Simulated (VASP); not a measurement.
Crystal: AlRu.

```
Al Ru
1.0
     2.85071    0.00000    0.00000
     0.00000    2.85071    0.00000
     0.00000    0.00000    3.86603
Al Ru
1 1
Direct
  0.50000 0.50000 0.50000
  0.00000 0.00000 0.00000
```

The cell was built by a generator and needn't be a form met in nature.

| Property | Result |
| --- | --- |
| Program | VASP 6.6.1 |
| Task | relaxation of cell and atoms |
| Functional | SCAN |
| Potentials or basis | VASP PAW PBE potentials, release 64 (Al, Ru_pv) |
| Cutoff | 600 eV |
| k mesh | 9 × 9 × 7 |
| Occupations | methfessel-paxton, width 0.1 eV |
| Spin | no spin polarisation |

At the start: pressure -23.4 GPa; volume 15.71 Å³/atom.

Question: Where does the relaxation end?

Answer: Over 11 steps the energy falls by 570.4 meV/atom and the volume is 13.05 Å³/atom (-16.9 %); space group Pm-3m (No. 221, to 0.05 Å).

The path:
| step | energy change (eV) | largest force (eV/Å) | pressure (GPa) | volume (Å³) |
| --- | --- | --- | --- | --- |
| 1 | 0.0000 | 0.0000 | -23.40 | 31.42 |
| 2 | 0.1906 | 0.0000 | 65.15 | 22.05 |
| 3 | -0.4673 | 0.0000 | 3.14 | 26.56 |
| 4 | -0.8436 | 0.0000 | 5.25 | 25.88 |
| 5 | 0.2903 | 0.0000 | 59.87 | 22.51 |
| 6 | -1.0398 | 0.0000 | 8.87 | 25.29 |
| 7 | -1.0771 | 0.0000 | 15.01 | 24.66 |
| 8 | -1.0229 | 0.0000 | -10.32 | 27.56 |
| 9 | -1.1305 | 0.0000 | 2.69 | 25.80 |
| 10 | -1.1305 | 0.0000 | 2.92 | 25.78 |
| 11 | -1.1408 | 0.0000 | -0.07 | 26.10 |

Final structure:
```xyz
2
Lattice="2.9767 0.0000 0.0000 0.0000 2.9767 0.0000 0.0000 0.0000 2.9451" Properties=species:S:1:pos:R:3 pbc="T T T"
Al    1.4883    1.4883    1.4726
Ru    0.0000    0.0000    2.9451
```

Caveat: the volume moved by over 15 % at a fixed basis, so the end points are rough; the PAW data sets were made with another functional, which shifts forces and pressure a little.

Timing: the SCAN cell relaxation behind this (2 atoms in its input) took 12 min on one MPI rank of Intel Xeon 6975P-C (Granite Rapids). Command: `mpirun -np 1 vasp_std > vasp.out`. The host was shared with other jobs, which can slow a run.
